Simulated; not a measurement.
Level of theory: DFT PBE, scalar-relativistic, plane waves, PAW. All cells share a 420 eV cutoff and Γ-centred k meshes spaced at most about 0.3 Å⁻¹ (about 0.25 or finer for metals, 2π included). No spin polarisation.

Each guess is relaxed in cell and atoms at zero pressure, on a coarse mesh first where it starts far from rest and then on a converged one. The steps can't lower the symmetry of the start, but it can rise. Energies are static (0 K, no zero-point motion).

Two unrelaxed guesses for BaSn4Au:

A.

```yaml
crystal:
  lattice:
    - [0.00000, 4.23973, 4.23973]
    - [4.23973, 0.00000, 4.23973]
    - [4.23973, 4.23973, 0.00000]
  atoms:
    - { symbol: Ba, position: [0.75000, 0.75000, 0.75000] }
    - { symbol: Sn, position: [0.37486, 0.37486, 0.87541] }
    - { symbol: Sn, position: [0.87541, 0.37486, 0.37486] }
    - { symbol: Sn, position: [0.37486, 0.37486, 0.37486] }
    - { symbol: Sn, position: [0.37486, 0.87541, 0.37486] }
    - { symbol: Au, position: [0.00000, 0.00000, 0.00000] }
```

B.

```yaml
crystal:
  lattice:
    - [4.27429, 0.00000, 0.00000]
    - [-2.13715, 3.70164, 0.00000]
    - [0.00000, 0.00000, 8.85730]
  atoms:
    - { symbol: Ba, position: [0.00000, 0.00000, 0.00000] }
    - { symbol: Sn, position: [0.33333, 0.66667, 0.73669] }
    - { symbol: Sn, position: [0.33333, 0.66667, 0.26331] }
    - { symbol: Sn, position: [0.66667, 0.33333, 0.73669] }
    - { symbol: Sn, position: [0.66667, 0.33333, 0.26331] }
    - { symbol: Au, position: [0.00000, 0.00000, 0.50000] }
```

**Question.** Which guess leads to the lower structure, and by how much?

**Answer.** B ends lower, by 135 meV/atom. A: F-43m at 25.4 Å³/atom → F-43m at 29.8 Å³/atom; B: P6/mmm at 23.4 Å³/atom → P6/mmm at 29.1 Å³/atom. Counting all near atoms (those within 1.25 times the shortest distance at each site; a plus sign parts nearer from farther groups), the end of A has Ba 16, Sn 6+6, Au 16 and the end of B has Ba 14, Sn 4+3, Au 14. End of A. Conventional cell: a = 8.942 Å. Around Ba lie 12 Sn at 3.71 Å and 4 Au at 3.87 Å; around Sn lie 6 Sn at 3.14–3.19 Å, 3 Au at 3.70 Å and 3 Ba at 3.71 Å; Au is surrounded by 12 Sn at 3.70 Å and 4 Ba at 3.87 Å. End of B. Conventional cell: a = 5.320 Å, c = 7.112 Å. Ba is surrounded by 2 Au at 3.56 Å and 12 Sn at 3.73 Å; Sn is surrounded by 1 Sn at 2.90 Å, 3 Sn at 3.07 Å, 3 Au at 3.40 Å and 3 Ba at 3.73 Å; around Au lie 12 Sn at 3.40 Å and 2 Ba at 3.56 Å.

Ends held by symmetry can be saddle points. Spin–orbit coupling, which can matter for Au, is left out.
